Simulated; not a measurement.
## Zr2Si2C: competing structures

Method: DFT PBE, scalar-relativistic, plane waves, PAW. All cells share a 420 eV cutoff and Γ-centred k meshes spaced at most about 0.3 Å⁻¹ (about 0.25 or finer for metals, 2π included). No spin polarisation.

The zero of energy is the elements' standard structures at the same level; no fitted shifts are applied.

Temperature and zero-point effects are left out. Only the structures computed here compete, so a lower one can exist. The reference form of C is held partly by dispersion forces, which this level lacks.

Invented guesses were relaxed alike, and ends that match in structure were merged. ΔE counts from the first row. Coordination counts C or Si atoms around Zr (for each partner element, those within 1.25 times its shortest distance or 1.15 times the sum of covalent radii, where it is the nearest in units of that sum or under 1.3; a plus sign parts groups by distance over the sum of covalent radii; a slash parts the counts of unlike sites). The ends were matched against large subsets of the Crystallography Open Database and the Materials Project, so a missing match doesn't prove that a structure is unreported.

```csv
#,reached from,type and space group,atoms,Å³/atom,coordination,ΔE (meV/atom),gap on mesh (eV),in databases
1,BaMg2Sb2 type (P-3m1),P-3m1 (No. 164),5,15.9,Zr 7,0,0.00,no match
2,"a relaxed cell, shaken at random and relaxed again",Pm (No. 6),5,15.5,Zr 8,263,0.00,no match
3,Tb2GaCo2 type (Immm),Immm (No. 71),5,15.9,Zr 8,346,0.00,no match
4,"a relaxed cell, shaken at random and relaxed again",P-1 (No. 2),10,17.0,Zr 7/8,444,0.00,no match
5,random cell,P-4m2 (No. 115),5,15.3,Zr 8,572,0.00,no match
6,LaSi2Pt2 type (I4/mmm),I4/mmm (No. 139),5,15.7,Zr 8,668,0.00,no match
7,random cell,P-6m2 (No. 187),5,25.3,Zr 1+3,1452,0.00,no match
8,random cell,P6/mmm (No. 191),5,22.8,Zr 6,1476,0.00,no match
9,CeMg2Si2 type (P4/mmm),P4/mmm (No. 123),5,20.2,Zr 4+4,1855,0.00,no match
```

The lowest: Space group P-3m1 (No. 164), trigonal, a = 3.516 Å, c = 7.422 Å. Zr has 3 C at 2.38 Å, 3 Si at 2.79 Å, 1 Si at 3.03 Å and 3 Zr at 3.21 Å; Si is surrounded by 3 Si at 2.32 Å, 3 Zr at 2.79 Å and 1 Zr at 3.03 Å; around C lie 6 Zr at 2.38 Å. Its energy over the elements is −0.68 eV/atom. Whether it is stable depends on the other phases of the system, which aren't compared here. An observed structure of this formula, if there is one, may be missing.

```cif
data_structure
_symmetry_space_group_name_H-M 'P 1'
_symmetry_Int_Tables_number 1
_cell_length_a 3.5157
_cell_length_b 3.5157
_cell_length_c 7.4220
_cell_angle_alpha 90.000
_cell_angle_beta 90.000
_cell_angle_gamma 120.000
_cell_volume 79.44
loop_
_atom_site_label
_atom_site_type_symbol
_atom_site_fract_x
_atom_site_fract_y
_atom_site_fract_z
_atom_site_occupancy
Zr1 Zr 0.33333 0.66667 0.83278 1
Zr2 Zr 0.66667 0.33333 0.16722 1
Si1 Si 0.33333 0.66667 0.42468 1
Si2 Si 0.66667 0.33333 0.57532 1
C1 C 0.00000 0.00000 0.00000 1
```

The second: Space group Pm (No. 6), monoclinic, a = 4.545 Å, b = 3.171 Å, c = 5.501 Å, β = 101.5°. Zr on its first site has 2 C at 2.49 Å, 6 Si at 2.69–2.92 Å and 2 Zr at 3.17 Å; Zr on its second site has 2 C at 2.54–2.63 Å, 6 Si at 2.75–2.84 Å and 2 Zr at 3.17 Å; Si on its first site has 2 C at 1.92 Å and 6 Zr at 2.69–2.92 Å; C is surrounded by 3 Si at 1.91–1.92 Å and 4 Zr at 2.49–2.63 Å; 1 more site not described. Counting C or Si atoms around Zr, the first has Zr 7 and the second has Zr 8. The first holds Si–Si nets (shortest 2.32 Å); in the second the shortest Si–Si distance is 3.17 Å. Shaken at random and relaxed again, row 1 came back. Shaken at random and relaxed again, row 5 falls into row 2, 0.31 eV/atom lower, so it is a saddle point or a shallow minimum. Shaken at random and relaxed again, row 8 falls into row 4, 1.03 eV/atom lower, so it is a saddle point or a shallow minimum. Cells without such a test can be saddle points.

```
Zr Si C
1.0
     4.54453    0.00000    0.00000
     0.00000    3.17115    0.00000
    -1.09286    0.00000    5.39096
Zr Si C
2 2 1
Direct
  0.07875 0.50000 0.22584
  0.46607 0.00000 0.75550
  0.95903 0.50000 0.72776
  0.57447 0.00000 0.26470
  0.92168 0.00000 0.52619
```

Some structure types and database cells were kept out of the candidates from the start, so a known form may be missing.
